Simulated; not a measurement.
Theory: DFT PBE, scalar-relativistic, plane waves, PAW. All cells share a 420 eV cutoff and Γ-centred k meshes spaced at most about 0.3 Å⁻¹ (about 0.25 or finer for metals, 2π included). No spin polarisation.

All energies are static (0 K, no zero-point motion).

Compare these two cells of Zr2Si4GePd, each relaxed at this level.

A.

```yaml
crystal:
  lattice:
    - [-2.98320, 2.98320, 3.72993]
    - [2.98320, -2.98320, 3.72993]
    - [2.98320, 2.98320, -3.72993]
  atoms:
    - { symbol: Zr, position: [0.50000, 0.00000, 0.50000] }
    - { symbol: Zr, position: [0.00000, 0.50000, 0.50000] }
    - { symbol: Si, position: [0.95242, 0.54916, 0.00000] }
    - { symbol: Si, position: [0.54916, 0.95242, 0.00000] }
    - { symbol: Si, position: [0.04758, 0.04758, 0.59674] }
    - { symbol: Si, position: [0.45084, 0.45084, 0.40326] }
    - { symbol: Ge, position: [0.50000, 0.50000, 0.00000] }
    - { symbol: Pd, position: [0.00000, 0.00000, 0.00000] }
```

B.

```yaml
crystal:
  lattice:
    - [3.77493, 0.00000, 0.00000]
    - [0.00000, 1.83806, 10.13327]
    - [0.00000, -1.83806, 10.13327]
  atoms:
    - { symbol: Zr, position: [0.00000, 0.93305, 0.93305] }
    - { symbol: Zr, position: [0.50000, 0.08288, 0.08288] }
    - { symbol: Si, position: [0.00000, 0.23883, 0.23883] }
    - { symbol: Si, position: [0.50000, 0.73570, 0.73570] }
    - { symbol: Si, position: [0.00000, 0.54091, 0.54091] }
    - { symbol: Si, position: [0.50000, 0.47015, 0.47015] }
    - { symbol: Ge, position: [0.50000, 0.34047, 0.34047] }
    - { symbol: Pd, position: [0.00000, 0.65802, 0.65802] }
```

Problem. Which would you expect to be lower, and how large is the difference?

Solution. A is lower, by 18 meV/atom. A has space group I-42m (No. 121), 16.6 Å³/atom and no gap on its mesh; B has space group Amm2 (No. 38), 17.6 Å³/atom and no gap. Counting Pd, Si or Zr atoms around Ge (for each partner element, those within 1.25 times its shortest distance or 1.15 times the sum of covalent radii, where it is the nearest in units of that sum or under 1.3; a plus sign parts groups by distance over the sum of covalent radii), A has Ge 8+4 and B has Ge 9. B holds Si–Si chains (shortest 2.37 Å); in A the shortest Si–Si distance is 3.04 Å. The denser one is the lower, and pressure would at first widen the difference. Both come from invented guesses. The lowest form computed isn't among them: it has space group Pmmn (No. 59), 17.3 Å³/atom and lies 29 meV/atom below the best shown.

The k mesh leaves some 4 meV/atom of noise in the energy of each metallic cell. Cells relaxed within their symmetry can be saddle points. Some types were kept out of the candidates beforehand, so the set may lack a known form.
